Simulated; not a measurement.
This run works on a generated trial structure, not on a known crystal.

Input and command of a plane-wave DFT calculation:

```yaml
crystal:
  lattice:
    - [6.26105622, 0.0, 0.0]
    - [-3.13052811, 5.42223374, 0.0]
    - [0.0, 0.0, 7.87737133]
  atoms:
    - { symbol: V, position: [0.0, 0.0, 0.0], spin: 2.0 }
    - { symbol: Te, position: [0.33333333, 0.66666667, 0.5] }
    - { symbol: Te, position: [0.66666667, 0.33333333, 0.5] }
    - { symbol: Se, position: [0.0, 0.0, 0.5] }
    - { symbol: Se, position: [0.33333333, 0.66666667, 0.80949331] }
    - { symbol: Se, position: [0.33333333, 0.66666667, 0.19050669] }
    - { symbol: Se, position: [0.66666667, 0.33333333, 0.19050669] }
    - { symbol: Se, position: [0.66666667, 0.33333333, 0.80949331] }
basis:
  ecutwfc: 420
kpoints:
  mp_grid: { grid: [2, 2, 2] }
hamiltonian:
  xc: pbe
scf:
  occupations: { method: gaussian, width: 0.15 }
  lower_state_search: "off"
output:
  forces: true
  stress: true
  eigenvalues: true
  populations: true
magnetization:
  spin_polarized: true
relax:
  adjacent_minimum: "off"
  f_tol: 0.08
  max_steps: 16
  cell: { stress_tol: 0.8 }
```

```bash
dft run input.yaml --threads 1 --pin off --max-ram 2560MiB --backend cpu --events-out ev --progress --plain --runs-dir out
```

Processor: Intel(R) Xeon(R) Processor @ 2.50GHz (Skylake/Cascade Lake), 1 thread, on a host shared with other jobs.

Estimate time, memory and problem size.

About 2.8 min, peak memory 0.7 GiB. It solves 77 bands at 4 k points (after reduction by symmetry) with about 4083 plane waves (on the last cell), in 96 SCF iterations over 6 ionic steps.
